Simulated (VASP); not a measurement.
# Na: self-consistent run

Na, I4/mmm (no. 139), 1 atom in the cell. PBE; PAW potentials Na_pv (PBE set).

What the run is for: stress.

## Input

INCAR:
```
GGA = PE
ISMEAR = 1
SIGMA = 0.05
LWAVE = F
LCHARG = F
ISIF = 2
PREC = Accurate
LASPH = T
LREAL = F
ALGO = Normal
EDIFF = 1E-8
NELM = 120
GGA_COMPAT = F
ENCUT = 690
NBANDS = 22
```

KPOINTS:
```
Automatic mesh
0
Gamma
  19 19 19
  0 0 0
```

POSCAR:
```
Na
1.0
   -1.8882910800      1.8882910800      2.6768358302
    1.8882910800     -1.8882910800      2.6768358302
    1.8882910800      1.8882910800     -2.6768358302
Na
1
Direct
    0.0000000000      0.0000000000      0.0000000000
```

Commands:
```
cat potpaw_PBE.64/Na_pv/POTCAR > POTCAR
mpirun -np 1 vasp_std > vasp.out
```

## Result

- Pressure (GPa): -0.23
- Gap on the mesh (eV): 0.000
- Fermi level (eV): 0.231

VASP 6.6.1 took 164 s on 1 core (Intel Xeon 6975P-C (Granite Rapids)), a shared host.
